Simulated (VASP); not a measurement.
## Sn3O: single point with PBE

The system is Sn3O.

```
Sn O
1.0
     0.00000    3.64394    3.64394
     3.64394    0.00000    3.64394
     3.64394    3.64394    0.00000
Sn O
3 1
Direct
  0.50000 0.50000 0.50000
  0.25000 0.25000 0.25000
  0.75000 0.75000 0.75000
  0.00000 0.00000 0.00000
```

The cell was built by a generator and needn't be a form met in nature.

```
Program             : VASP 6.6.1
Task                : single point
Functional          : PBE
Potentials or basis : VASP PAW PBE potentials, release 64 (Sn_d, O)
Cutoff              : 520 eV
k mesh              : 4 × 4 × 4
Occupations         : gaussian, width 0.1 eV
Spin                : no spin polarisation
```

```yaml
Pressure: -5.8 GPa
Band_gap_on_the_k_mesh: none (metal or under the smearing width)
```

Levels at points of the mesh, in eV from the Fermi level:
```tsv
k point	band 21	band 22	band 23	band 24	band 25	band 26	band 27	band 28
(0.00, 0.00, 0.00)	-1.70	-1.70	-0.84	-0.84	-0.84	-0.53	-0.53	-0.53
(0.50, 0.00, 0.00)	-2.08	-2.00	-2.00	-0.79	0.33	1.41	1.41	3.95
(0.50, 0.50, 0.00)	-3.93	-0.62	-0.23	-0.23	0.46	3.48	3.48	3.66
```

It took 20 s on 1 thread of Intel(R) Xeon(R) 6975P-C (Granite Rapids), with other jobs on the host, peak memory 0.23 GiB.

Caveat: the k mesh is coarse (spacing up to 0.37 Å⁻¹), so the values aren't converged.
